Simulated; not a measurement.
Polymorphs and borrowed structures of MgBi2Se4

MgBi2Se4 was placed in 7 structures, borrowed from other compounds or built from prototypes, and relaxed with PBEsol and then r2SCAN+rVV10 in a PAW code, symmetry kept. Energies are static, from a final single point; gaps are the least over its mesh and special points. All cells are spin-unpolarised, without nuclear motion, and some may be hypothetical.

```tsv
start	ends in	volume (Å³/atom)	energy, r2SCAN+rVV10 (meV/atom)	gap, r2SCAN+rVV10 (eV)	shaken (PBEsol)
CaY2Te4 type (No. 10)	P2/m	26.79	28	0.70	returns (7 atoms)
MnAl2Te4 type (No. 121)	I-42m	29.57	172	metal	falls 51 meV
ScTi2Ga4 type (No. 139)	I4/mmm	26.57	328	metal	falls 223 meV
MgIn2Se4 type (No. 166)	R-3m	32.21	217	1.00	falls 159 meV
SrAl2Te4 type (No. 97)	I422	27.55	411	0.05	falls 211 meV
TiCr2S4 type (No. 12)	C2/m	27.15	0	1.15	returns (7 atoms)
CdGa2S4 type (No. 82)	I-4	32.37	205	0.99	falls 183 meV
```
Energies count from the lowest cell; the last column tells what a randomly displaced small cell does when relaxed without symmetry, which tests only the distortions that fit it.

Of the symmetric cells the lowest is the one started from TiCr2S4 type (No. 12), which ends in C2/m (No. 12), 28 meV an atom below the next (CaY2Te4 type (No. 10)). Other structures, not tried here, could lie lower.

The cells shaken are PBEsol's, whose volumes can differ from those tabled by ten per cent. The falls are PBEsol's, in meV an atom on the shaken cell's own mesh; a cell that falls isn't a minimum, and its place in the table may change once it distorts.

The cells in order of energy (the first three):
- TiCr2S4 type (No. 12): C2/m, 27.15 Å³ an atom. Mg has 6 Se at 2.74–2.78 Å; Bi has 6 Se at 2.83–3.08 Å; Se has 2 Mg at 2.74 Å and 3 Bi at 2.93–3.08 Å; Se has 1 Mg at 2.78 Å and 3 Bi at 2.83–2.99 Å.
- CaY2Te4 type (No. 10): P2/m, 26.79 Å³ an atom. Mg is surrounded by 6 Se at 2.71–2.82 Å; Bi is surrounded by 6 Se at 2.91–2.96 Å; Bi is surrounded by 6 Se at 2.93 Å; Se is surrounded by 2 Mg at 2.82 Å and 3 Bi at 2.93–2.96 Å; Se is surrounded by 1 Mg at 2.71 Å and 3 Bi at 2.91–2.93 Å.
- MnAl2Te4 type (No. 121): I-42m, 29.57 Å³ an atom. Around Mg lie 4 Se at 2.58 Å; around Bi lie 4 Se at 2.83 Å; around Se lie 1 Mg at 2.58 Å and 2 Bi at 2.83 Å.

The lowest symmetric cell:
```
CELL_PARAMETERS angstrom
7.32121 -2.03145 -0.01442
7.32121 2.03145 -0.01442
-3.22685 0.00000 6.39580
ATOMIC_POSITIONS crystal
Mg 0.00000 0.00000 0.00000
Bi 0.27237 0.27237 0.28369
Bi 0.72763 0.72763 0.71631
Se 0.37951 0.37951 0.02333
Se 0.62049 0.62049 0.97667
Se 0.11180 0.11180 0.43327
Se 0.88820 0.88820 0.56673
```

Spin-orbit coupling is left out; in compounds of Pb, Bi, Tl or Hg it can lower a gap by up to about 1 eV, split its edges or invert the bands.

Wall times with 7 atoms in the input: r2SCAN+rVV10 single point (7 runs), 22 to 73 s each; r2SCAN+rVV10 relaxation (7 runs), 51 s to 2.6 min each; PBEsol relaxation (14 runs), 31 s to 9.8 min each. They ran on 4 threads of various Arm Neoverse and Intel Xeon processors. Launch command: `dft run input.yaml --threads 4 --pin off --max-ram 4608MiB --backend cpu --events-out ev --progress --plain --runs-dir out`. This isn't a like-for-like benchmark. The hosts were shared, so the times are rough. The program was a development build.
